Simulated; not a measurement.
**RbYGa, a known structure type with other elements, at an estimated volume**

```
Rb Y Ga
1.0
     7.81898    0.04146    0.04460
     0.02821    5.34879   -0.02337
     0.04888   -0.03764    8.59696
Rb Y Ga
4 4 4
Direct
  0.57266 0.25331 0.16236
  0.94064 0.75434 0.64702
  0.07011 0.24622 0.32329
  0.44356 0.78888 0.85441
  0.20147 0.24318 0.94655
  0.31314 0.78162 0.46064
  0.67751 0.26825 0.54154
  0.78202 0.75463 0.03895
  0.58492 0.22704 0.83324
  0.88613 0.78770 0.30292
  0.12942 0.19970 0.65033
  0.37715 0.71808 0.17365
```

The numbers come from plane-wave PAW DFT: r2SCAN, no spin polarisation, 500 eV, 3×4×2 (shifted by 0, 0.5, 0.5 steps) k points, cold occupations (width 0.183 eV). Nothing was relaxed.

(1) Where is the largest force?

(2) Give the Bader charges.

(3) Metal or insulator?

(4) What do density and ELF say about some of the short contacts?

Origin: a known structure type with other elements, at an estimated volume, so it need not be a known compound. Caveats: the k mesh is coarse if the cell is a metal; atoms or cell far from equilibrium; wide smearing.

Results:

(1) The largest is on Y8: 3.19 eV/Å, components (-0.85, -0.29, -3.06). It makes 175° with the line to a nearest neighbour, Ga10 at 2.43 Å, pointing away from it.

(2) Bader charges in e: Rb +0.38 to +0.46, Y +0.82 to +1.00, Ga -1.38 to -1.26. In the mean Y gives up most and Ga takes most.

(3) It is a metal, with about 12 states/eV a cell as the mean within 0.25 eV of the Fermi level, mostly Y d (42 %) and Ga p (42 %).

(4) Y–Ga at 2.43 Å: least valence density 0.46 e/Å³ and ELF 0.33 there. Rb–Ga at 2.61 Å: least valence density 0.27 e/Å³ and ELF 0.15 there. Rb–Y at 3.28 Å: least valence density 0.07 e/Å³ and ELF 0.02 there. Both are smooth PAW fields, read partly inside the augmentation spheres.

Timing: the run behind this (12 atoms in its input) took 3.7 min on one thread (processor not recorded). The program was a development build.
